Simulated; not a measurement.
# CaGaSiH, a known structure type with other elements, at an estimated volume

```
Ca Ga H Si
1.0
     2.06099    3.56975    0.00000
    -2.06099    3.56975    0.00000
     0.00000    0.00000    4.92353
Ca Ga H Si
1 1 1 1
Direct
  0.00000 0.00000 0.00000
  0.66670 0.66660 0.54940
  0.66670 0.66660 0.90310
  0.33330 0.33340 0.44440
```

Level: PBE, no spin polarisation; 420 eV; 9×9×7 Γ-centred mesh; fermi-dirac occupations (width 0.1 eV); the program, fixed geometry.

**Forces.** The largest is on Si4: 0.31 eV/Å, components (0.00, 0.00, -0.31). It makes 102° with the line to a nearest neighbour, Ga2 at 2.44 Å.
**Charges.** Bader charges in e: Ca +1.41, Ga +0.11, Si -0.92, H -0.60. In the mean Ca gives up most and Si takes most.
**Electronic structure.** The gap is 0.34 eV, indirect (the least direct gap found is 1.25 eV). A semilocal functional usually gives too small a gap.
**Formation energy.** -0.36 eV an atom against the elements' usual phases (free molecules for gases, crystals otherwise, with no correction for O₂ or N₂), so it is bound against them; other compounds may still compete. Relaxing would lower it.
**Stress.** The pressure is -1.6 GPa (compression positive), so with the atoms held at these fractions the cell would first shrink.

Origin: a known structure type with other elements, at an estimated volume, so it need not be a known compound. Caveats: the mesh misses a band edge that the path finds.

Run time: the run behind this (4 atoms in its input) took 55 s of wall time on one thread (processor not recorded). The program was a development build.
